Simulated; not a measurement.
## Ba2HN: from a trial structure to a relaxed crystal

The calculation used an electronic-structure code, DFT PBE, scalar-relativistic, plane waves, PAW. Cutoff 420 eV, Γ-centred k mesh, Gaussian smearing, no spin polarisation in the final step.

The start puts Ba2HN on the MAX phase (211) structure type (P6_3/mmc, No. 194), with H in place of Al, N in place of C, Ba in place of Cr, at a guessed volume.

```yaml
crystal:
  lattice:
    - [3.63319, 0.00000, 0.00000]
    - [-1.81659, 3.14643, 0.00000]
    - [0.00000, 0.00000, 16.26043]
  atoms:
    - { symbol: Ba, position: [0.33333, 0.66667, 0.41400] }
    - { symbol: Ba, position: [0.66667, 0.33333, 0.91400] }
    - { symbol: Ba, position: [0.66667, 0.33333, 0.58600] }
    - { symbol: Ba, position: [0.33333, 0.66667, 0.08600] }
    - { symbol: H, position: [0.33333, 0.66667, 0.75000] }
    - { symbol: H, position: [0.66667, 0.33333, 0.25000] }
    - { symbol: N, position: [0.00000, 0.00000, 0.50000] }
    - { symbol: N, position: [0.00000, 0.00000, 0.00000] }
```

Cell and atoms relax at zero pressure; the relaxation can't lower the symmetry of the start. After a coarse first stage the cell is made exact in the group found at 0.06 Å.

Formation energies are uncorrected and refer to the elements' standard structures at the same level (H₂, N₂ as molecules).

**Question.** Describe the relaxed structure.

**Answer.** It keeps P6_3/mmc (No. 194). The result still has the MAX phase (211) structure. Conventional cell: a = 4.000 Å, c = 14.129 Å. Ba has 3 N at 2.76 Å and 3 H at 3.07 Å; around H lie 6 Ba at 3.07 Å; around N lie 6 Ba at 2.76 Å.

Space group P6_3/mmc (No. 194). a = 4.000 Å, b = 4.000 Å, c = 14.129 Å, α = 90.00°, β = 90.00°, γ = 120.00°
```
atom site symmetry x y z
  Ba    4f       3m.  0.3333  0.6667  0.3931
   H    2d      -6m2  0.3333  0.6667  0.7500
   N    2a      -3m.  0.0000  0.0000  0.5000
```

**Question.** What are its volume, energy, density and gap?

**Answer.** The volume per atom is 24.47 Å³, the density is 4.91 g/cm³ and the energy over the elements is -0.493 eV/atom. The gap on the 12×12×2 mesh is 1.06 eV.

The final run used a 12×12×2 mesh on its 8-atom cell and 0.02 eV smearing. A structure relaxed within its symmetry needn't be a true minimum.

Cost: 4 runs of about 2.2 core-minutes in all, on Arm Neoverse V2 (shared hosts).